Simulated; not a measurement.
LaSb in the zincblende structure, relaxed with r2SCAN in a PAW code. It is cubic, F-43m (No. 216); conventional cell a = 7.274 Å, 48.11 Å³ an atom. Around La lie 4 Sb at 3.15 Å; around Sb lie 4 La at 3.15 Å.

The axes x, y and z are those of this cell:
```
La Sb
1.0
     0.00000    3.63697    3.63697
     3.63697    0.00000    3.63697
     3.63697    3.63697    0.00000
La Sb
1 1
Direct
  0.00000 0.00000 0.00000
  0.25000 0.25000 0.25000
```

Unstrained: PBE gives a direct gap of 1.310 eV at W. The r2SCAN gap is direct at W: 1.539 eV. With HSE06 the gap is 1.837 eV and direct, at W. Meshes: PBE 6×6×6, r2SCAN 6×6×6, HSE06 4×4×4. Strains are changes of length per length. After each strain the atoms were relaxed again with r2SCAN within the symmetry that the strain leaves, so tilts or polar shifts that break it weren't tested; points keep the names that they have in the unstrained zone. Values at 0 K without nuclear motion; spin polarisation is off, and the phase may be a hypothetical one.

Task: Estimate what uniaxial +2.05 % along [111], other directions held does to the gap.

Result: PBE: the gap goes from 1.310 to 1.329 eV (+0.019 eV); the edges go from W to (1/4, -1/2, -0.255). r2SCAN: the gap goes from 1.539 to 1.556 eV (+0.017 eV); least and direct gap lie within 0.04 eV, so its kind isn't settled. HSE06: the gap goes from 1.837 to 1.851 eV (+0.014 eV); least and direct gap lie within 0.04 eV, so its kind isn't settled. The r2SCAN energy rises by 2.4 meV an atom.

No spin-orbit coupling is included; it can move band edges with weight on the heavy atoms by tenths of an eV.

The meshes of the hybrids are coarse, so their gaps aren't converged to the digits shown.

Wall time of the runs with 2 atoms in the input: PBE single point (2 runs), 2.2 to 9.1 s each; r2SCAN single point (2 runs), 4.4 to 18 s each; HSE06 single point (2 runs), 67 s to 3.6 min each. They ran on 4 threads of AMD EPYC (Zen 3), where recorded. Launch command of the longest: `dft run input.yaml --threads 4 --pin off --max-ram 3686MiB --backend cpu --events-out ev --progress --plain --runs-dir out`. Each time covers all that its run computed. Some hosts were shared with other jobs. The program was a development build.
